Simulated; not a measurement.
## LiB2Ru3: input and output

input.yaml

```yaml
crystal:
  lattice:
    - [5.09793438, 0.0, 0.0]
    - [-2.54896719, 4.4149429, 0.0]
    - [0.0, 0.0, 2.80650904]
  atoms:
    - { symbol: Li, position: [0.0, 0.0, 0.0] }
    - { symbol: B, position: [0.3333, 0.6667, 0.0] }
    - { symbol: B, position: [0.6666, 0.3333, 0.0] }
    - { symbol: Ru, position: [0.5, 0.0, 0.5], spin: 2, spin_axis: [0.0, 0.0, 1.0] }
    - { symbol: Ru, position: [0.5, 0.5, 0.5], spin: 2, spin_axis: [0.0, 0.0, 1.0] }
    - { symbol: Ru, position: [0.0, 0.5, 0.5], spin: 2, spin_axis: [0.0, 0.0, 1.0] }
  symmetry: { tolerance: 0.0003 }
kpoints:
  mp_grid: { grid: [6, 6, 10], shift: [0, 0, 0] }
  band_path:
    path:
      - [0.0, 0.0, 0.0]
      - [0.49999991, 1.3e-07, 0.0]
      - [0.33333327, 0.33333352, 0.0]
      - [0.0, 0.0, 0.0]
      - [0.0, 0.0, 0.5]
      - [0.49999991, 1.3e-07, 0.5]
      - [0.33333327, 0.33333352, 0.5]
      - [0.0, 0.0, 0.5]
    npoints: 7
magnetization:
  noncollinear: true
  spin_orbit: true
scf:
  occupations: { method: fermi_dirac }
  lower_state_search: "off"
  max_iter: 200
hamiltonian:
  pseudopotentials: { kind: paw_fr }
  xc: pbe
basis:
  ecutwfc: 420
  fft_grid_basis: typed
output:
  forces: true
  stress: true
  eigenvalues: true
  bader: true
  populations: true
  elf: true
  write_potential: true
  volumetric_format: npy
  dos:
    e_range: [-12, 8]
    de: 0.05
    projected: { site_lists: { B: [B], Li: [Li], Ru: [Ru] } }
    method: { smearing: { sigma: 0.1, scheme: gaussian } }
checkpoint:
  read: saved_state
```

The saved state is an earlier solution for the same cell, perhaps on another mesh. The state carries no moments; the state need not be the lowest.

Parts of the output:

```
Warning: the atoms were moved onto the symmetric positions of the space group found under crystal.symmetry.tolerance 3.0e-4 (fractional; no operation is sought that the atoms, as they stand in a round, miss by more than twice it, and no atom is moved by as much as it), and the run uses the moved positions.
Warning: output.stress: scf.convergence.dr2_threshold = 1e-7 eV (the SCF's general default) is looser than the 6e-10 eV advised for a printed stress (1e-10 eV for each atom of the cell: 6).
Pseudopotentials: kind: paw_fr
Pseudopotential: Li, paw_fr, valence charge 3, recommended cutoff 420 eV (normal), Li.paw#standard-fr
Pseudopotential: B, paw_fr, valence charge 3, recommended cutoff 420 eV (normal), B.paw#standard-fr
Pseudopotential: Ru, paw_fr, valence charge 16, recommended cutoff 420 eV (normal), Ru.paw#standard-fr
Functional definition: PBE
  exchange = pbe_x(kappa = kappa, mu = beta*pi^2/3)
  correlation = pbe_c(beta = beta)
Crystal: 6 atoms, lattice volume = 63.166 Å³
Basis set: ecut = 420 eV, 1251 PW (Γ), exchange–correlation on 72×72×40 points (8 copies of the dense FFT grid, shifted against one another)
Bands: 70, of which v1, the nominal top of the filled ones, is band 57 counted from 1 (56 counted from 0)
Symmetry: 12 space group operations + 12 with time reversal
Magnetic group: BNS 191.240 (UNI 1470), of the structure as read, at distance tolerance 1.2e-3 Å
k-points: 42 of 360 (time reversal used)
Initial density: read from a saved state, or passed on in memory by an earlier SCF of this step, an earlier step, the calling program or the single point that the run made first
Starting moments: Σ|m| = 6 μB on 3 of 6 sites; this step starts from the density that it was given
Functional: x = pbe(κ = 0.804, μ = 0.2195), c = pbe(β = 0.0667)
SCF iter   1: F=—  Δρ=6.44e-3  dr2=5.78e-3  dr2_m=1.68e-4  |M|=2.39e-3 ∫|m|=3.47e-3 μB mc-row=0.0e0
SCF iter   2: F=—  Δρ=4.64e-3  dr2=3.29e-3  dr2_m=8.31e-5  |M|=1.69e-3 ∫|m|=2.54e-3 μB mc-row=0.0e0
SCF iter   3: F=—  Δρ=6.77e-4  dr2=1.87e-4  dr2_m=4.10e-5  |M|=8.06e-4 ∫|m|=1.53e-3 μB mc-row=0.0e0
SCF iter   4: F=—  Δρ=3.75e-4  dr2=6.35e-5  dr2_m=2.03e-5  |M|=7.19e-4 ∫|m|=1.23e-3 μB mc-row=0.0e0
SCF iter   5: F=—  Δρ=2.64e-4  dr2=2.36e-5  dr2_m=1.01e-5  |M|=6.13e-4 ∫|m|=9.73e-4 μB mc-row=0.0e0
SCF iter   6: F=—  Δρ=1.86e-4  dr2=3.20e-6  dr2_m=5.02e-6  |M|=5.52e-4 ∫|m|=8.06e-4 μB mc-row=0.0e0
SCF iter   7: F=—  Δρ=4.51e-5  dr2=8.95e-7  dr2_m=1.27e-8  |M|=3.76e-4 ∫|m|=4.27e-4 μB mc-row=0.0e0
SCF iter   8: F=—  Δρ=3.11e-5  dr2=2.41e-7  dr2_m=7.52e-9  |M|=3.52e-4 ∫|m|=3.92e-4 μB mc-row=0.0e0
SCF iter   9: F=—  Δρ=2.27e-5  dr2=1.54e-7  dr2_m=4.63e-9  |M|=3.29e-4 ∫|m|=3.63e-4 μB mc-row=0.0e0
SCF iter  10: F=-18155.3191 eV  Δρ=4.11e-6  dr2=1.34e-8  dr2_m=5.10e-10  |M|=2.33e-4 ∫|m|=2.49e-4 μB mc-row=0.0e0
SCF iter  11: F=-18155.3191 eV  Δρ=1.64e-6  dr2=2.29e-9  dr2_m=2.77e-10  |M|=1.79e-4 ∫|m|=1.92e-4 μB mc-row=0.0e0
SCF iter  12: F=-18155.3191 eV  Δρ=1.11e-6  dr2=3.23e-10  dr2_m=1.79e-10  |M|=1.45e-4 ∫|m|=1.55e-4 μB mc-row=0.0e0
SCF iter  13: F=-18155.3191 eV  Δρ=7.96e-7  dr2=1.11e-11  dr2_m=9.17e-11  |M|=1.06e-4 ∫|m|=1.12e-4 μB mc-row=0.0e0
SCF iter  14: F=-18155.3191 eV  Δρ=5.91e-7  dr2=4.86e-12  dr2_m=5.07e-11  |M|=7.76e-5 ∫|m|=8.24e-5 μB mc-row=0.0e0
Magnetization: |M| = 0.0001 μB,  M = (+0.0000,  0.0000, +0.0001) μB
Absolute magnetization: 0.0001 μB (∫|m|, with the PAW one-centre terms)
  site 0: m = (+0.0000,  0.0000,  0.0000) μB, |m| = 0.0000 μB  (R = 1.16 Å)
  site 1: m = (+0.0000, +0.0000,  0.0000) μB, |m| = 0.0000 μB  (R = 0.84 Å)
  site 2: m = ( 0.0000,  0.0000,  0.0000) μB, |m| = 0.0000 μB  (R = 0.84 Å)
  site 3: m = (+0.0000, +0.0000, +0.0000) μB, |m| = 0.0000 μB  (R = 0.84 Å)
  site 4: m = ( 0.0000, +0.0000, +0.0000) μB, |m| = 0.0000 μB  (R = 0.84 Å)
  site 5: m = (+0.0000, +0.0000, +0.0000) μB, |m| = 0.0000 μB  (R = 0.84 Å)
Free energy (F): -18155.3191 eV
Harris-Foulkes:  -18155.3191 eV  (|F-HF|=2.18e-11)
Internal energy: -18155.1378 eV  (E = F + TS)
E sigma→0 (E₀):  -18155.2284 eV
Entropy (-TS):   -0.1814 eV (-30.226 meV/atom)
Fermi energy:    17.6851 eV
--- Per-component energies (eV) ---
  E_band       = -410.4879
  E_kinetic    = 1691.8459
  E_local      = -5566.3505  (includes V_loc(G=0)·N_el)
  E_nonlocal   = 1027.3558
  E_hartree    = 1972.4201
  E_xc         = -655.9309
  E_vxc        = -820.2155  (∫ρ·V_xc dr)
  E_paw        = -10568.0768  (= ΣΔE_a)
  E_vpaw       = -687.9634  (= ΣTr[D̂ρ^β])
  E_aug_tail   = -0.0005  (compensation charges beyond the density's cutoff)
  E_ewald      = -6056.4010
  E_smearing   = -0.1814  (= −TS)
--- Stress (GPa, compression-positive) ---
       57.5230       0.0000       0.0000
        0.0000      57.5230       0.0000
        0.0000       0.0000      47.1559
  P = ⅓ Tr σ = 54.0673 GPa (540.673 kbar)
--- Löwdin populations: 6 sites ---
  site symbol       q [e]
     0     Li      2.3790
     1      B      3.6062
     2      B      3.6062
     3     Ru     15.7234
     4     Ru     15.7234
     5     Ru     15.7234
  spilling = 0.0042 (of n_electrons = 57.0000)
```

Origin: a known structure type with other elements, at an estimated volume, so it need not be a known compound. Caveats: the SCF threshold is loose for a stress; atoms or cell far from equilibrium.

Run time: the run behind this (6 atoms in its input) took 65 s on 2 threads (processor not recorded). The program was a development build.
